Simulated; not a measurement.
All numbers below come from DFT PBE, scalar-relativistic, plane waves, PAW. Settings: cutoff 420 eV, Γ-centred meshes spaced at most about 0.3 Å⁻¹, and about 0.25 Å⁻¹ or finer for metals (2π included), Gaussian smearing. No spin polarisation.

Temperature and zero-point effects are left out.

Task: Order these relaxed structures of HfWS₄ by energy, lowest first, with the energy over the lowest of them.
A.

```xyz
6
Lattice="3.4646 0.0000 0.0000 -1.7323 3.0004 0.0000 0.0000 0.0000 13.4014" Properties=species:S:1:pos:R:3 pbc="T T T"
Hf    0.0000    0.0000    6.7007
W     0.0000    0.0000    0.0000
S     0.0000    2.0003   11.9618
S     0.0000    2.0003    5.1711
S     1.7323    1.0001    8.2303
S     1.7323    1.0001    1.4396
```

B.

```xyz
6
Lattice="5.3442 0.0000 0.0000 0.0000 5.3442 0.0000 0.0000 0.0000 5.3442" Properties=species:S:1:pos:R:3 pbc="T T T"
Hf    0.0000    0.0000    0.0000
W     2.6721    2.6721    2.6721
S     3.9630    3.9630    3.9630
S     1.3812    1.3812    3.9630
S     1.3812    3.9630    1.3812
S     3.9630    1.3812    1.3812
```

Result: A (0 meV/atom), B (531 meV/atom). Forms: A P-3m1; B P-43m. Counting S atoms around Hf and W (those within 1.25 times the shortest such distance or 1.15 times the sum of covalent radii, 1.27 where that leaves under three): A has Hf 6, W 6; B has Hf 4, W 4. Both come from invented guesses.

Weakly bound directions are ill-defined at this level, which has no dispersion term (P-3m1), and this can change margins and order among such cells. These runs have no spin–orbit coupling, which can matter for Hf and W. Cells relaxed within their symmetry can be saddle points. Some structure types and database cells were kept out of the candidates from the start, so a known form may be missing.
